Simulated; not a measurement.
Theory: DFT PBE, scalar-relativistic, plane waves, PAW. All cells share a 420 eV cutoff and Γ-centred k meshes spaced at most about 0.3 Å⁻¹ (about 0.25 or finer for metals, 2π included). No spin polarisation in the final relaxations.

Temperature and zero-point effects are left out.

Compare these two cells of HfC, each relaxed at this level.

1.

```cif
data_structure
_symmetry_space_group_name_H-M 'Cmmm'
_symmetry_Int_Tables_number 65
_cell_length_a 3.3349
_cell_length_b 5.2052
_cell_length_c 3.1104
_cell_angle_alpha 90.000
_cell_angle_beta 90.000
_cell_angle_gamma 90.000
_cell_volume 53.99
loop_
_atom_site_label
_atom_site_type_symbol
_atom_site_symmetry_multiplicity
_atom_site_Wyckoff_symbol
_atom_site_fract_x
_atom_site_fract_y
_atom_site_fract_z
_atom_site_occupancy
Hf1 Hf 2 c 0.50000 0.00000 0.50000 1
C1 C 2 a 0.00000 0.00000 0.00000 1
```

2.

```cif
data_structure
_symmetry_space_group_name_H-M 'P-6m2'
_symmetry_Int_Tables_number 187
_cell_length_a 3.2354
_cell_length_b 3.2354
_cell_length_c 2.9145
_cell_angle_alpha 90.000
_cell_angle_beta 90.000
_cell_angle_gamma 120.000
_cell_volume 26.42
loop_
_atom_site_label
_atom_site_type_symbol
_atom_site_symmetry_multiplicity
_atom_site_Wyckoff_symbol
_atom_site_fract_x
_atom_site_fract_y
_atom_site_fract_z
_atom_site_occupancy
Hf1 Hf 1 a 0.00000 0.00000 0.00000 1
C1 C 1 d 0.33333 0.66667 0.50000 1
```

Question: Which would you expect to be lower, and how large is the difference?

Answer: Cell 2 is lower, by 160 meV/atom. Cell 1 has space group Cmmm (No. 65), 13.5 Å³/atom and no gap on its mesh; cell 2 has the tungsten carbide type, space group P-6m2 (No. 187), 13.2 Å³/atom and no gap. Counting C atoms around Hf (those within 1.25 times the shortest such distance or 1.15 times the sum of covalent radii), cell 1 has Hf 4 and cell 2 has Hf 6. In cell 1, Hf has 4 C at 2.28 Å, 4 C at 3.03 Å and 6 Hf at 3.09–3.11 Å; around C lie 4 Hf at 2.28 Å. In cell 2, Hf is surrounded by 6 C at 2.37 Å and 2 Hf at 2.91 Å; around C lie 6 Hf at 2.37 Å. Both come from invented guesses. A third cell relaxed alike, in F-43m, lies 128 meV/atom below the lower of the two. The part of the Crystallography Open Database at hand lists HfC in space group No. 225, which no cell shown has.

Spin–orbit coupling, which can matter for Hf, is left out. The zero gap of P-6m2 may come from the functional, which often closes small gaps, or the cell may be a true semimetal. Cells relaxed within their symmetry can be saddle points.

Cost: 3 of the runs behind this (PBE cell relaxation; inputs of 2 atoms) needed 19 s to 2.6 min of wall time each, on one thread of Arm Neoverse V1. Launch command: `dft run input.yaml --threads 1 --pin off --max-ram 2560MiB --backend cpu --events-out ev --progress --plain --runs-dir out`. The hosts were shared with other jobs. The program was a development build.
